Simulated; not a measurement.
**Levels of theory for Zr2CO2 (MXene monolayer)**

All numbers come from a plane-wave code. All values are calculated for a non-magnetic cell, which may be hypothetical.

Structure: Zr2CO2 as a MXene monolayer, at its r2SCAN minimum. The sheet's in-plane cell has a = 3.301 Å, b = 3.301 Å (γ = 120.0°), and its outermost atoms lie 4.61 Å apart along the normal. C is surrounded by 6 Zr at 2.36 Å; Zr is surrounded by 3 O at 2.11 Å and 3 C at 2.36 Å; O is surrounded by 3 Zr at 2.11 Å.

```yaml
crystal:
  lattice:
    - [3.30147, 0.00000, 0.00000]
    - [-1.65074, 2.85916, 0.00000]
    - [0.00000, 0.00000, 33.20000]
  atoms:
    - { symbol: C, position: [0.00000, 0.00000, 0.30120] }
    - { symbol: Zr, position: [0.33333, 0.66667, 0.34334] }
    - { symbol: Zr, position: [0.66667, 0.33333, 0.25907] }
    - { symbol: O, position: [0.66667, 0.33333, 0.37066] }
    - { symbol: O, position: [0.33333, 0.66667, 0.23175] }
```
The sheet repeats along a and b alone.

Relaxed lattice by functional, symmetry kept:
```json
{"functional": "PBE", "k mesh": "12×12×1", "a (Å)": "3.307", "thickness (Å)": "4.63"}
{"functional": "r2SCAN", "k mesh": "12×12×1", "a (Å)": "3.301", "thickness (Å)": "4.61"}
{"functional": "PBEsol", "k mesh": "12×12×1", "a (Å)": "3.278", "thickness (Å)": "4.60"}
{"functional": "LDA", "k mesh": "12×12×1", "a (Å)": "3.260", "thickness (Å)": "4.56"}
```

Gaps on the r2SCAN cell, each the least over its mesh and the special points:

| level | k mesh | gap (eV) | kind | edges | least direct gap (eV) | rough cost |
| --- | --- | --- | --- | --- | --- | --- |
| LDA | 12×12×1 | 0.91 | indirect | Γ → M | 1.75 | 12 core-seconds |
| PBE | 12×12×1 | 0.97 | indirect | Γ → M | 1.82 | 17 core-seconds |
| PBE+SOC | 12×12×1 | 0.96 | indirect | Γ → M | 1.80 | 100 core-seconds |
| r2SCAN | 12×12×1 | 1.25 | indirect | Γ → M | 2.14 | 30 core-seconds |
| HSE06 | 6×6×1 | 1.69 | indirect | Γ → M | 2.72 | 6 core-minutes |
| PBE0 | 6×6×1 | 2.37 | indirect | Γ → M | 3.40 | 5 core-minutes |
| r2SCAN0 | 6×6×1 | 2.58 | indirect | Γ → M | 3.65 | 9 core-minutes |

PBE, PBE+SOC: smearing of 0.02 eV; the others have fixed occupations.
Wave cutoffs: 420 eV, 500 eV (r2SCAN, r2SCAN0).
Costs come from shared machines and give only the order; PBE's includes the band path. The runs had 4 threads of Arm Neoverse V2, with other jobs on the host.

HSE06 gives an indirect gap of 1.69 eV, from Γ to M; the least direct gap is 2.72 eV at Γ. Spin-orbit coupling changes the PBE gap by -0.02 eV, to 0.96 eV.

r2SCAN covers 38 % of the step from PBE to HSE06, while HSE06 needs about 10 times r2SCAN's cost (on a coarser mesh). For gaps to 0.1 eV, spin-orbit coupling (up to 0.02 eV here) can be left out. All these functionals give a gap of the same kind, indirect.

Only the levels marked +SOC include spin-orbit coupling.

The meshes of the hybrids are coarse, so their gaps aren't converged to the digits shown.
